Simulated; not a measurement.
# SrHfO3 (perovskite): bands and what follows from them, part 2 of 2

What do the bands of SrHfO3 (perovskite) imply? The runs give effective masses.

DFT PBEsol with spin–orbit coupling, plane waves, PAW. Earlier steps stand in the parts before.

## Step 3: Levels about the band edges

input.yaml

```yaml
crystal:
  lattice:
    - [4.0690007951, 0.0, 0.0]
    - [0.0, 4.0690007951, 0.0]
    - [0.0, 0.0, 4.0690007951]
  atoms:
    - { symbol: Sr, position: [0.0, 0.0, 0.0] }
    - { symbol: Hf, position: [0.5, 0.5, 0.5] }
    - { symbol: O, position: [0.0, 0.5, 0.5] }
    - { symbol: O, position: [0.5, 0.5, 0.0] }
    - { symbol: O, position: [0.5, 0.0, 0.5] }
basis:
  ecutwfc: 420
  ecutrho_ratio: 4
kpoints:
  mp_grid: { grid: [6, 6, 6] }
hamiltonian:
  xc: pbesol
scf:
  occupations: { method: gaussian, width: 0.05 }
output:
  forces: true
  stress: true
  eigenvalues: true
  populations: true
  eigenstates:
    kpoints:
      - [-0.5, -0.5, -0.5]
      - [-0.492228781, -0.5, -0.5]
      - [-0.507771219, -0.5, -0.5]
      - [-0.5, -0.492228781, -0.5]
      - [-0.5, -0.507771219, -0.5]
      - [-0.5, -0.5, -0.492228781]
      - [-0.5, -0.5, -0.507771219]
      - [-0.494504918, -0.494504918, -0.5]
      - [-0.505495082, -0.505495082, -0.5]
      - [-0.494504918, -0.5, -0.494504918]
      - [-0.505495082, -0.5, -0.505495082]
      - [-0.5, -0.494504918, -0.494504918]
      - [-0.5, -0.505495082, -0.505495082]
      - [-0.495513285, -0.495513285, -0.495513285]
      - [-0.504486715, -0.504486715, -0.504486715]
      - [0.0, 0.0, 0.0]
      - [0.007771219, 0.0, 0.0]
      - [-0.007771219, 0.0, 0.0]
      - [0.0, 0.007771219, 0.0]
      - [0.0, -0.007771219, 0.0]
      - [0.0, 0.0, 0.007771219]
      - [0.0, 0.0, -0.007771219]
      - [0.005495082, 0.005495082, 0.0]
      - [-0.005495082, -0.005495082, 0.0]
      - [0.005495082, 0.0, 0.005495082]
      - [-0.005495082, 0.0, -0.005495082]
      - [0.0, 0.005495082, 0.005495082]
      - [0.0, -0.005495082, -0.005495082]
      - [0.004486715, 0.004486715, 0.004486715]
      - [-0.004486715, -0.004486715, -0.004486715]
    de_dk: true
    e_range: [-2.44213556183, 2.442135561804]
magnetization:
  noncollinear: true
  spin_orbit: true
```

On the command line:

```
$ dft run input.yaml --threads 8 --pin off --max-ram 15360MiB --backend cpu --events-out ev --progress --plain --runs-dir out
```

The log of the run (excerpt; [...] marks lines left out):

```text
Warning: RAYON_NUM_THREADS=8 ignored (pool sized by the plan → 8); use --threads N
[...]
Pseudopotentials: kind: paw_fr
Pseudopotential: Sr, paw_fr, valence charge 10, recommended cutoff 420 eV (normal), Sr.paw#standard-fr
Pseudopotential: Hf, paw_fr, valence charge 26, recommended cutoff 420 eV (normal), Hf.paw#standard-fr
Pseudopotential: O, paw_fr, valence charge 6, recommended cutoff 420 eV (normal), O.paw#standard-fr
Functional definition: PBEsol
[...]
non-collinear run that drives no moment, with spin-orbit: no starting moment large enough to seed its density (crystal.atoms[].spin), no starting occupations that ask for one, no magnetisation constraint and no magnetic field, so the semilocal B_xc is pinned to zero
Crystal: 5 atoms, lattice volume = 67.370 Å³
Basis set: ecut = 420 eV, 1357 PW (Γ), exchange–correlation on 60×60×60 points (8 copies of the dense FFT grid, shifted against one another)
[...]
  site 4: m = (+0.0000, +0.0000, +0.0000) μB, |m| = 0.0000 μB  (R = 0.84 Å)
Free energy (F): -20800.768206 eV
[...]
E sigma→0 (E₀):  -20800.768206 eV
Fermi energy:    13.161284 eV
[...]
--- Forces (eV/Å), atoms counted from 1 ---
  atom   1  Sr    -0.00000000     0.00000000    -0.00000000
  atom   2  Hf     0.00000000    -0.00000000     0.00000000
  atom   3  O      0.00000000     0.00000000     0.00000000
  atom   4  O      0.00000000    -0.00000000     0.00000000
  atom   5  O      0.00000000    -0.00000000    -0.00000000
[...]
--- Stress (GPa, compression-positive) ---
        4.696223       0.000000       0.000000
        0.000000       4.696223       0.000000
        0.000000       0.000000       4.696223
  P = ⅓ Tr σ = 4.6962 GPa (46.962 kbar)
--- Band table (eV; the first three rows and the last of 20) ---
[...]
--- Löwdin populations: 5 sites ---
  site symbol       q [e]
     0     Sr      8.2442
     1     Hf     24.9283
     2      O      6.8299
     3      O      6.8299
     4      O      6.8299
  spilling = 0.006254 (of n_electrons = 54.000000)
```

It took 12 s on 8 threads of Arm Neoverse V1, shared host; peak memory 0.8 GiB.

This gives: volume 13.474 Å³/atom, pressure 4.70 GPa, mesh gap 3.68 eV.

## Step 4: Masses at the band edges

Effective masses from the curvatures, in electron masses (holes for the valence edge):

```csv
edge,band from the edge,degeneracy,x,y,z,[110],[111]
valence,1,4,2.24,2.24,2.24,1.78,1.62
valence,2,4,2.24,2.24,2.24,1.78,1.62
valence,3,4,0.87,0.87,0.87,0.96,1.01
conduction,1,4,0.73,0.73,0.73,0.56,0.48
conduction,2,4,0.73,0.73,0.73,0.56,0.48
conduction,3,4,0.32,0.32,0.32,0.37,0.43
```

The edges lie at k = (-0.50, -0.50, -0.50) and (0.00, 0.00, 0.00).

## Step 5: Summary of results

The summary covers parts 1 to 2.

| quantity | value |
| --- | --- |
| gap | 3.68 eV on the path |
| mass at the valence edge, x y z | 2.24 2.24 2.24 |
| mass at the conduction edge, x y z | 0.73 0.73 0.73 |

In words: The gap on the path is indirect, 3.68 eV, with the valence top at R and the conduction bottom at Γ. It is the Kohn-Sham gap of a semilocal functional; such gaps usually fall short of measured ones. Electrons are lighter than the top holes: the harmonic means over x, y and z are 0.73 and 2.24.
